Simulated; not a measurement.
What DFT gives for LiPb

```
CELL_PARAMETERS angstrom
0.00000 3.68456 3.68456
3.68456 0.00000 3.68456
3.68456 3.68456 0.00000
ATOMIC_POSITIONS crystal
Pb 0.50000 0.50000 0.50000
Pb 0.75000 0.75000 0.75000
Li 0.00000 0.00000 0.00000
Li 0.25000 0.25000 0.25000
```

Single point with PBE, no spin polarisation. Cutoff 420 eV, PAW datasets, 8×8×8 Γ-centred k mesh, fermi-dirac filling (width 0.032 eV).

Question: Metal or insulator?

Answer: It is a metal, with about 1.8 states/eV a cell as the mean within 0.25 eV of the Fermi level, mostly Pb p (66 %), Pb s (14 %) and Li s (13 %).

Question: Is the cell too large or too small?

Answer: The pressure is 1.1 GPa (compression positive), so with the atoms held at these fractions the cell would first expand.

Question: What do density and ELF say about some of the short contacts?

Answer: Pb–Pb at 3.19 Å: least valence density 0.20 e/Å³ and ELF 0.28 there. Pb–Li at 3.19 Å: least valence density 0.05 e/Å³ and ELF 0.03 there. Li–Li at 3.19 Å: least valence density 0.04 e/Å³ and ELF 0.16 there, so no covalent bond. Both are smooth PAW fields, read partly inside the augmentation spheres.

Question: How is the charge shared?

Answer: Bader charges in e: Li +0.84, Pb -0.84. In the mean Li gives up most and Pb takes most.

Question: Are the atoms at rest?

Answer: The forces vanish by the symmetry of the sites.

Origin: a known structure type with other elements, at an estimated volume, so it need not be a known compound.

The run behind this (4 atoms in its input) took 22 s (wall time) on one thread (processor not recorded). The program was a development build.
